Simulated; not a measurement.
# What relativity does to HfRu

```xyz
2
Lattice="3.2477 0.0000 0.0000 0.0000 3.2477 0.0000 0.0000 0.0000 3.2477" Properties=species:S:1:pos:R:3 pbc="T T T"
Hf    0.0000    0.0000    0.0000
Ru    1.6238    1.6238    1.6238
```

The cell comes from a relaxation on PAW files under the same functional, begun from a database entry that needn't be the ground state.

All-electron LAPW under PBE, with a Γ-centred 13×13×13 k mesh, Fermi–Dirac smearing of 0.05 eV, no spin polarisation. The basis error target is 0.5 meV/atom. The same cell is solved at each level of relativity (Schrödinger's equation, the scalar-relativistic one, Dirac's), and each level may then relax the cell.

The elements are taken as Hf hcp, Ru hcp, each relaxed on PAW files under the same functional and computed by the same method as the compound; zero-point and thermal terms are left out. Formation energies keep the scalar-relativistic cells of compound and elements, so at the other levels neither side is at rest.

```csv
level,P at the cell (GPa),gap (eV),ΔE(formation) at the fixed cells (eV/atom),relaxed V (Å³/atom)
scalar-relativistic,-0.01,0.00,-0.767,17.13
non-relativistic,8.36,0.00,-0.697,?
with spin–orbit coupling,?,0.00,-0.778,17.11
```

**Question.** What belongs in the row "non-relativistic", column "relaxed V (Å³/atom)"?

**Answer.** 17.90.

**Question.** What belongs in the row "with spin–orbit coupling", column "P at the cell (GPa)"?

**Answer.** -0.23.

**Question.** Does scalar relativity shrink or swell this crystal?

**Answer.** It shrinks it by 4.3 % in volume against the non-relativistic cell.

**Question.** How do the Löwdin populations move when relativity is switched off?

**Answer.** Hf 6s 0.82 → 0.76, Hf 5d 2.98 → 3.07, Ru 5s 0.77 → 0.73, Ru 4d 7.41 → 7.48 electrons an atom. The projections hold only the shells that the free atoms fill, so charge of other character is partly counted to these shells and partly left out.

Timing: 6 timed runs behind this (inputs of 2 atoms) took 15 s to 5.1 min of wall time each (median 36 s), on 2 threads of Intel Xeon 6975P-C (Granite Rapids). Launch command: `dft run input.yaml --threads 2 --pin off --max-ram 5120MiB --backend cpu --events-out ev --progress --plain --runs-dir out`. The hosts were shared, so the times are rough. The program was a development build.
